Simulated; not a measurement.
# Could GaO exist in this structure?

Plane-wave DFT with scalar-relativistic PAW potentials. The crystal relaxes under PBEsol to P-6m2 with a = 3.060 Å, c = 13.413 Å, 13.59 Å³/atom. No spin polarisation. The structure is a made-up candidate, not known to be the stable one.

```
CELL_PARAMETERS angstrom
3.05968 0.00000 0.00000
-1.52984 2.64976 0.00000
0.00000 0.00000 13.41267
ATOMIC_POSITIONS crystal
Ga 0.33333 0.66667 0.40779
Ga 0.33333 0.66667 0.59221
Ga 0.00000 0.00000 0.09221
Ga 0.00000 0.00000 0.90779
O 0.66667 0.33333 0.14659
O 0.66667 0.33333 0.85341
O 0.00000 0.00000 0.35330
O 0.00000 0.00000 0.64670
```

Task: Test it against the elements, against displacements at the zone centre and against strain.

Result:
- Energy over the elements: -1.491 eV/atom (PBEsol, standard states in the same functional, gases uncorrected)
- Optical modes at Γ: all 21 real, 23 to 506 cm⁻¹ (PBEsol, without the LO-TO term)
- Least eigenvalue of the elastic tensor: 10 GPa (PBEsol)

It passes all three tests. So it is a local minimum against everything tried and bound against the elements. Modes at other wave vectors, other structures and decomposition into other compounds weren't tested here.

The cell holds layers, and where no dispersion correction was added their binding is poorly described.

Time and hardware: 5 timed runs behind this took 4.8 s to 6.9 min of wall time each (median 37 s), on 2 to 4 threads of Intel Xeon 6975P-C (Granite Rapids) or Intel Xeon at 2.7 GHz (where recorded). Of these: PBEsol cell relaxation, 37 s on 2 threads; PBEsol elastic-constant run, 6.9 min on 2 threads. This isn't a like-for-like benchmark. Some hosts were shared, so the times are rough. The program was a development build.
